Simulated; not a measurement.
A relaxation computed with an electronic-structure code, from input to last step.

```yaml
crystal:
  lattice:
    - [3.3046827313, 0.0, 0.0]
    - [0.0, 3.3046827313, 0.0]
    - [0.0, 0.0, 5.0422902095]
  atoms:
    - { symbol: Be, position: [0.0, 0.0, 0.0] }
    - { symbol: Be, position: [0.5, 0.5, 0.0] }
    - { symbol: Be, position: [0.0, 0.5, 0.27] }
    - { symbol: Be, position: [0.5, 0.0, 0.73] }
    - { symbol: Cr, position: [0.0, 0.5, 0.7], spin: 0.3 }
    - { symbol: Cr, position: [0.5, 0.0, 0.3], spin: 0.3 }
basis:
  ecutwfc: 420
kpoints:
  mp_grid: { grid: [6, 6, 4] }
hamiltonian:
  xc: pbe
scf:
  occupations: { method: gaussian, width: 0.1 }
  lower_state_search: "off"
output:
  forces: true
  stress: true
  eigenvalues: true
  populations: true
magnetization:
  spin_polarized: true
relax:
  adjacent_minimum: "off"
  f_tol: 0.04
  max_steps: 70
  cell: { stress_tol: 0.4 }
```

```bash
dft run input.yaml --threads 1 --pin off --max-ram 2560MiB --backend cpu --events-out ev --progress --plain --runs-dir out
```

Level of theory: DFT PBE, scalar-relativistic, plane waves, PAW.

Of 9 frames 8 are shown, positions in Å and forces in eV/Å; the SCF threshold varies from step to step. Steps run on the plane waves of an earlier cell, with a Pulay correction in the pressure. The basis is chosen afresh for the last frame, the zero of the energies, and at times for earlier ones too; energy and pressure step there, also at an unchanged geometry.

```xyz
6
Lattice="3.3047 0.0000 0.0000 0.0000 3.3047 0.0000 0.0000 0.0000 5.0423" Properties=species:S:1:pos:R:3:forces:R:3 pbc="T T T" step=1 free_energy_over_end_meV_per_atom=332.06 pressure_GPa=6.31
Be    0.0000    0.0000    0.0000    0.0000    0.0000    0.0000
Be    1.6523    1.6523    0.0000    0.0000    0.0000    0.0000
Be    0.0000    1.6523    1.3614    0.0000    0.0000   -1.4894
Be    1.6523    0.0000    3.6809    0.0000    0.0000    1.4894
Cr    0.0000    1.6523    3.5296    0.0000    0.0000   -2.2982
Cr    1.6523    0.0000    1.5127    0.0000    0.0000    2.2982
6
Lattice="3.2441 0.0000 0.0000 0.0000 3.2441 0.0000 0.0000 0.0000 5.2096" Properties=species:S:1:pos:R:3:forces:R:3 pbc="T T T" step=2 free_energy_over_end_meV_per_atom=164.97 pressure_GPa=1.94
Be    0.0000    0.0000    0.0000    0.0000    0.0000    0.0000
Be    1.6221    1.6221    0.0000    0.0000    0.0000    0.0000
Be    0.0000    1.6221    1.3115    0.0000    0.0000   -0.7119
Be    1.6221    0.0000    3.8981    0.0000    0.0000    0.7119
Cr    0.0000    1.6221    3.5238    0.0000    0.0000   -1.8263
Cr    1.6221    0.0000    1.6857    0.0000    0.0000    1.8263
6
Lattice="3.1302 0.0000 0.0000 0.0000 3.1302 0.0000 0.0000 0.0000 5.4499" Properties=species:S:1:pos:R:3:forces:R:3 pbc="T T T" step=3 free_energy_over_end_meV_per_atom=35.02 pressure_GPa=1.78
Be    0.0000    0.0000    0.0000    0.0000    0.0000    0.0000
Be    1.5651    1.5651    0.0000    0.0000    0.0000    0.0000
Be    0.0000    1.5651    1.2956    0.0000    0.0000    0.4250
Be    1.5651    0.0000    4.1544    0.0000    0.0000   -0.4250
Cr    0.0000    1.5651    3.5079    0.0000    0.0000    0.4521
Cr    1.5651    0.0000    1.9421    0.0000    0.0000   -0.4521
6
Lattice="3.0511 0.0000 0.0000 0.0000 3.0511 0.0000 0.0000 0.0000 5.6551" Properties=species:S:1:pos:R:3:forces:R:3 pbc="T T T" step=4 free_energy_over_end_meV_per_atom=11.97 pressure_GPa=3.39
Be    0.0000    0.0000    0.0000    0.0000    0.0000    0.0000
Be    1.5255    1.5255    0.0000    0.0000    0.0000    0.0000
Be    0.0000    1.5255    1.3564    0.0000    0.0000    0.6545
Be    1.5255    0.0000    4.2987    0.0000    0.0000   -0.6545
Cr    0.0000    1.5255    3.6621    0.0000    0.0000   -0.5512
Cr    1.5255    0.0000    1.9930    0.0000    0.0000    0.5512
6
Lattice="3.0648 0.0000 0.0000 0.0000 3.0648 0.0000 0.0000 0.0000 5.7368" Properties=species:S:1:pos:R:3:forces:R:3 pbc="T T T" step=5 free_energy_over_end_meV_per_atom=2.06 pressure_GPa=-0.52
Be    0.0000    0.0000    0.0000    0.0000    0.0000    0.0000
Be    1.5324    1.5324    0.0000    0.0000    0.0000    0.0000
Be    0.0000    1.5324    1.4273    0.0000    0.0000    0.0151
Be    1.5324    0.0000    4.3096    0.0000    0.0000   -0.0151
Cr    0.0000    1.5324    3.6824    0.0000    0.0000   -0.0114
Cr    1.5324    0.0000    2.0544    0.0000    0.0000    0.0114
6
Lattice="3.0634 0.0000 0.0000 0.0000 3.0634 0.0000 0.0000 0.0000 5.7274" Properties=species:S:1:pos:R:3:forces:R:3 pbc="T T T" step=6 free_energy_over_end_meV_per_atom=2.00 pressure_GPa=-0.06
Be    0.0000    0.0000    0.0000    0.0000    0.0000    0.0000
Be    1.5317    1.5317    0.0000    0.0000    0.0000    0.0000
Be    0.0000    1.5317    1.4247    0.0000    0.0000    0.0077
Be    1.5317    0.0000    4.3027    0.0000    0.0000   -0.0077
Cr    0.0000    1.5317    3.6760    0.0000    0.0000    0.0092
Cr    1.5317    0.0000    2.0514    0.0000    0.0000   -0.0092
6
Lattice="3.0634 0.0000 0.0000 0.0000 3.0634 0.0000 0.0000 0.0000 5.7274" Properties=species:S:1:pos:R:3:forces:R:3 pbc="T T T" step=7 free_energy_over_end_meV_per_atom=0.08 pressure_GPa=0.37
Be    0.0000    0.0000    0.0000    0.0000    0.0000    0.0000
Be    1.5317    1.5317    0.0000    0.0000    0.0000    0.0000
Be    0.0000    1.5317    1.4247    0.0000    0.0000    0.0115
Be    1.5317    0.0000    4.3027    0.0000    0.0000   -0.0115
Cr    0.0000    1.5317    3.6760    0.0000    0.0000    0.0090
Cr    1.5317    0.0000    2.0514    0.0000    0.0000   -0.0090
6
Lattice="3.0622 0.0000 0.0000 0.0000 3.0622 0.0000 0.0000 0.0000 5.7431" Properties=species:S:1:pos:R:3:forces:R:3 pbc="T T T" step=9 free_energy_over_end_meV_per_atom=0.00 pressure_GPa=0.05
Be    0.0000    0.0000    0.0000    0.0000    0.0000    0.0000
Be    1.5311    1.5311    0.0000    0.0000    0.0000    0.0000
Be    0.0000    1.5311    1.4305    0.0000    0.0000    0.0021
Be    1.5311    0.0000    4.3126    0.0000    0.0000   -0.0021
Cr    0.0000    1.5311    3.6845    0.0000    0.0000    0.0024
Cr    1.5311    0.0000    2.0586    0.0000    0.0000   -0.0024
```

The start puts this composition into another compound's structure type, which needn't suit it. At the end the space group is P4/nmm (tolerance 0.05 Å).

It took 60 s on 1 thread of Arm Neoverse V1 (shared host), peak memory 0.37 GiB.

The k mesh is coarse.